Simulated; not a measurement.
A trial cell of NiPt2, before relaxation:

```cif
data_structure
_symmetry_space_group_name_H-M 'P-62m'
_symmetry_Int_Tables_number 189
_cell_length_a 4.7183
_cell_length_b 4.7183
_cell_length_c 4.3828
_cell_angle_alpha 90.000
_cell_angle_beta 90.000
_cell_angle_gamma 120.000
_cell_volume 84.50
loop_
_atom_site_label
_atom_site_type_symbol
_atom_site_symmetry_multiplicity
_atom_site_Wyckoff_symbol
_atom_site_fract_x
_atom_site_fract_y
_atom_site_fract_z
_atom_site_occupancy
Ni1 Ni 2 c 0.66667 0.33333 0.00000 1
Pt1 Pt 1 a 0.00000 0.00000 0.00000 1
Pt2 Pt 3 g 0.33333 0.00000 0.50000 1
```

These are results of an electronic-structure code, DFT PBE, scalar-relativistic, plane waves, PAW, not measurements. Cutoff 420 eV, Gaussian smearing, Γ-centred meshes. Cell and atoms relax first on a coarse mesh and then on a finer one. In between, the cell is made exact in the group found at 0.06 Å. In metals the finer mesh still leaves noise of several meV/atom or more. The steps can't lower the symmetry of their start. Collinear spin, starting moments Ni 2.0 (×2) μB.

A guess keeps its type if space group and coordination stay and the shape of the cell changes little (axis ratios within about 15 %, angles within 6°); the volume may change.

Task: Does it keep its structure type, or change into something else?

Result: It keeps its type. The symmetry stays P-62m (No. 189). The volume per atom grows by 2.1 %, from 14.1 to 14.4 Å³. The shortest distance goes from 2.70 Å (Ni–Pt and Pt–Pt) to 2.70 Å (Pt–Pt). The ratio c/a of the conventional cell changes by a factor of 1.02. Counting neighbours within 15 % of an atom's shortest distance, the start has Ni 12, Pt 12 and the end Ni 12, Pt 12.

The last run used collinear spin, a 12×12×8 mesh (in the run's order of axes) for its 6-atom cell and Gaussian smearing of 0.10 eV. Spin–orbit coupling, which can matter for Pt, is left out. Another magnetic order may lie lower. Symmetry constrained the relaxation, so the result can be a saddle point.

Wall-clock times with 6 atoms in the input, where recorded: PBE single point, 30 s; PBE cell relaxation (2 runs), 1.8 to 8.2 min each. They ran on 4 threads of Intel Xeon at 2.5 GHz (Skylake/Cascade Lake). Launch command: `dft run input.yaml --threads 4 --pin off --max-ram 8192MiB --backend cpu --events-out ev --progress --plain --runs-dir out`. Each time covers all that its run computed. The hosts were shared, and the program was a development build.
